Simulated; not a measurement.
Level of theory: DFT PBE, scalar-relativistic, plane waves, PAW. Settings: cutoff 420 eV, Γ-centred meshes spaced at most about 0.3 Å⁻¹, and about 0.25 Å⁻¹ or finer for metals (2π included), Gaussian smearing. No spin polarisation.

These are static total energies at zero pressure.

Problem. Which of these relaxed structures of Sn2Sb2Te is the lowest in energy?
A.

```xyz
5
Lattice="4.3369 0.0000 0.0000 -2.1684 3.7558 0.0000 0.0000 0.0000 9.4687" Properties=species:S:1:pos:R:3 pbc="T T T"
Sn    0.0000    2.5039    5.7366
Sn    2.1684    1.2519    3.7321
Sb    0.0000    2.5039    1.9875
Sb    2.1684    1.2519    7.4812
Te    0.0000    0.0000    0.0000
```

B.

```xyz
5
Lattice="5.2409 0.0000 0.0000 -2.6205 4.5388 0.0000 0.0000 0.0000 8.9148" Properties=species:S:1:pos:R:3 pbc="T T T"
Sn    0.0000    0.0000    6.1232
Sn    0.0000    0.0000    2.7916
Sb    0.0000    3.0259    4.4574
Sb    2.6205    1.5129    4.4574
Te    0.0000    0.0000    0.0000
```

C.

```xyz
10
Lattice="8.5822 0.0000 0.0000 0.0000 8.5822 0.0000 0.0000 0.0000 4.0154" Properties=species:S:1:pos:R:3 pbc="T T T"
Sn    7.3711    3.0800    2.0077
Sn    3.0800    1.2111    2.0077
Sn    5.5022    7.3711    2.0077
Sn    1.2111    5.5022    2.0077
Sb    5.6985    1.4074    0.0000
Sb    2.8837    7.1748    0.0000
Sb    1.4074    2.8837    0.0000
Sb    7.1748    5.6985    0.0000
Te    0.0000    0.0000    0.0000
Te    4.2911    4.2911    0.0000
```

D.

```xyz
5
Lattice="5.5010 0.0000 0.0000 -2.7505 4.7640 0.0000 0.0000 0.0000 6.2212" Properties=species:S:1:pos:R:3 pbc="T T T"
Sn    0.0000    3.1760    3.1106
Sn    2.7505    1.5880    3.1106
Sb    0.0000    3.1760    0.0000
Sb    2.7505    1.5880    0.0000
Te    0.0000    0.0000    3.1106
```

Solution. A. The next of these, D, lies 38 meV/atom higher. Forms: A P-3m1; D P6/mmm; C P4/mbm; B P6/mmm. Counting Sb or Te atoms around Sn (for each partner element, those within 1.25 times its shortest distance or 1.15 times the sum of covalent radii, where it is the nearest in units of that sum or under 1.3; a plus sign parts groups by distance over the sum of covalent radii): A has Sn 3+1; D has Sn 5; C has Sn 6; B has Sn 1+6. B holds Sb–Sb nets (shortest 3.03 Å) (bonds between like non-metal atoms; other contacts aren't counted). All come from invented guesses. The lowest form computed isn't among them: it has space group Fmm2 (No. 42), 32.0 Å³/atom and lies 25 meV/atom below the best shown. Even the lowest of the cells shown lies +0.06 eV/atom against the elements.

These runs have no spin–orbit coupling, which can matter for Sb and Te. Cells relaxed within their symmetry can be saddle points. Some structure types and database cells were kept out of the candidates from the start, so a known form may be missing.
